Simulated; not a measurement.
# RbSi under changes of volume

One of the cells (32.323 Å³/atom); the others are scaled copies at fixed shape and fractional positions:

```
Rb Si
1.0
     4.01343    0.00000    0.00000
     0.00000    4.01343    0.00000
     0.00000    0.00000    4.01343
Rb Si
1 1
Direct
  0.00000 0.00000 0.00000
  0.50000 0.50000 0.50000
```

The cell was built by a generator and needn't be a form met in nature.

| Item | Value |
| --- | --- |
| Program | unnamed code |
| Functional | PBE |
| Potentials or basis | all-electron LAPW, scalar-relativistic |
| Cutoff | 108 eV (chosen from the basis error) |
| Basis error allowed | 0.0005 eV/atom |
| k mesh | 7 × 7 × 7 |
| Occupations | fermi-dirac, width 0.05 eV |
| Spin | no spin polarisation |

| volume (Å³/atom) | energy over the lowest point (meV/atom) | pressure (GPa) |
| --- | --- | --- |
| 30.384 | 22.64 | 2.3 |
| 31.031 | 14.57 | 1.8 |
| 31.677 | ? | ? |
| 32.323 | 4.14 | 0.9 |
| 32.970 | 1.38 | 0.6 |
| 33.616 | 0.05 | 0.2 |
| 34.263 | 0.00 | -0.1 |

Task: What does the run at 31.677 Å³/atom give?

Result: Energy over the lowest point 8.48 meV/atom; pressure 1.3 GPa.

Worked out: A Birch-Murnaghan fit of order 3 (a polynomial in V^(-2/3)) to the other rows has its minimum at 33.96 Å³/atom with B0 = V·E''(V) = 15.7 GPa and B' = 4.5. It gives 8.47 meV/atom at 31.677 Å³/atom, against the run's 8.48, and -dE/dV = 1.3 GPa, against 1.3.

Energies are extrapolated to zero smearing.

Timing: 7 timed runs behind this (PBE single point; inputs of 2 atoms) took 3.1 to 3.2 s of wall time each (median 3.1 s), on one thread of Arm Neoverse V1. Launch command: `dft run input.yaml --threads 1 --pin off --max-ram 3072MiB --backend cpu --events-out ev --progress --plain --runs-dir out`. The hosts were shared, and the program was a development build.
